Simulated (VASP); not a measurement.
Write the native input for VASP 6.6.1 that does the following.

```yaml
Task: density of states
Functional: PBE
Potentials_or_basis: VASP PAW PBE potentials, release 64 (Li_sv, S)
Cutoff: 520 eV
k_mesh: 20 × 20 × 20
Occupations: gaussian, width 0.1 eV
Spin: no spin polarisation
Dipole_correction: no
k_mesh_for_the_DOS: 30 × 30 × 30
Occupations_for_the_DOS: tetrahedron
Further_INCAR_settings: ALGO = Normal; EDIFF = 1e-06; NBANDS = 12
```

The system is LiS.

```
Li S
1.0
     0.00000    2.50660    2.50660
     2.50660    0.00000    2.50660
     2.50660    2.50660    0.00000
Li S
1 1
Direct
  0.50000 0.50000 0.50000
  0.00000 0.00000 0.00000
```

The cell was built by a generator and needn't be a form met in nature.

The input as run:

POSCAR

```
LiS
1.0
    0.0000000000      2.5066034116      2.5066034116
    2.5066034116      0.0000000000      2.5066034116
    2.5066034116      2.5066034116      0.0000000000
Li S
1 1
Direct
    0.5000000000      0.5000000000      0.5000000000
    0.0000000000      0.0000000000      0.0000000000
```

INCAR.step1

```
SYSTEM = LiS
PREC = Accurate
ENCUT = 520
EDIFF = 1E-6
ISMEAR = 0
SIGMA = 0.1
LREAL = .FALSE.
LASPH = .TRUE.
NELM = 100
ALGO = Normal
ISIF = 2
LWAVE = .FALSE.
LCHARG = .TRUE.
GGA = PE
NBANDS = 12
```

KPOINTS.step1

```
regular mesh
0
G
  20 20 20
  0 0 0
```

INCAR.step2

```
SYSTEM = LiS
PREC = Accurate
ENCUT = 520
EDIFF = 1E-6
ISMEAR = -5
SIGMA = 0.1
LREAL = .FALSE.
LASPH = .TRUE.
NELM = 100
ALGO = Normal
ISIF = 2
LWAVE = .FALSE.
LCHARG = .FALSE.
GGA = PE
LORBIT = 11
NBANDS = 12
NEDOS = 1001
ICHARG = 11
```

KPOINTS.step2

```
regular mesh
0
G
  30 30 30
  0 0 0
```

Potentials or basis: VASP PAW PBE potentials, release 64 (Li_sv, S).

Run with:

```console
$ cat potpaw_PBE.64/Li_sv/POTCAR potpaw_PBE.64/S/POTCAR > POTCAR
$ cp INCAR.step1 INCAR
$ cp KPOINTS.step1 KPOINTS
$ mpirun -np 1 vasp_std > vasp.out
$ cp INCAR.step2 INCAR
$ cp KPOINTS.step2 KPOINTS
$ mpirun -np 1 vasp_std > vasp.out
```

It gave:

```yaml
Valence_electrons_inside_the_program's_atomic_spheres: Li 2.08; S 3.64
```

Run time: 3.6 min on 1 thread of Intel(R) Xeon(R) Platinum 8488C (Sapphire Rapids), with other jobs on the host, peak memory 0.34 GiB.
